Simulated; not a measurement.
# Sb$_{2}$O$_{5}$ (C2) at 3 levels of theory

One geometry, relaxed with PBE; plane waves with PAW potentials, scalar-relativistic unless the row names spin-orbit coupling. No spin polarisation but for the spin–orbit row. Gaps are the least over mesh and band path; pressure is positive in compression.

```
Sb O
1.0
     4.76492   -2.44697    0.00318
     4.76492    2.44697    0.00318
    -1.72054    0.00000    4.63606
Sb O
2 5
Direct
  0.69317 0.70523 0.20559
  0.29477 0.30683 0.79441
  0.37488 0.93812 0.88505
  0.53372 0.09434 0.46952
  0.06188 0.62512 0.11495
  0.90566 0.46628 0.53048
  0.63600 0.36400 0.00000
```

| level | cutoff (eV) | k mesh | gap (eV) | pressure (GPa) |
| --- | --- | --- | --- | --- |
| PBE | 420 | 6×6×6 | 1.10 | 0.0 |

Question: What comes out on the same cell with PBE with spin-orbit coupling, PBEsol?

Answer:
| level | cutoff (eV) | k mesh | gap (eV) | pressure (GPa) |
| --- | --- | --- | --- | --- |
| PBE with spin-orbit coupling | 420 | 6×6×6 | 1.10 | 0.0 |
| PBEsol | 420 | 6×6×6 | 1.05 | -3.9 |

Spin-orbit coupling matters for the bands of heavy elements and enters only rows that name it.

The structure comes from a generated guess; another structure or a mixture of phases may lie lower.

Wall times with 7 atoms in the input, where recorded: PBE cell relaxation, 2.6 min; PBE single point, 4.3 min; PBEsol single point, 4.4 min; PBE single point with spin-orbit coupling, 6.8 min. They ran on one thread of Arm Neoverse V1. This isn't a like-for-like benchmark. The hosts were shared, and the program was a development build.
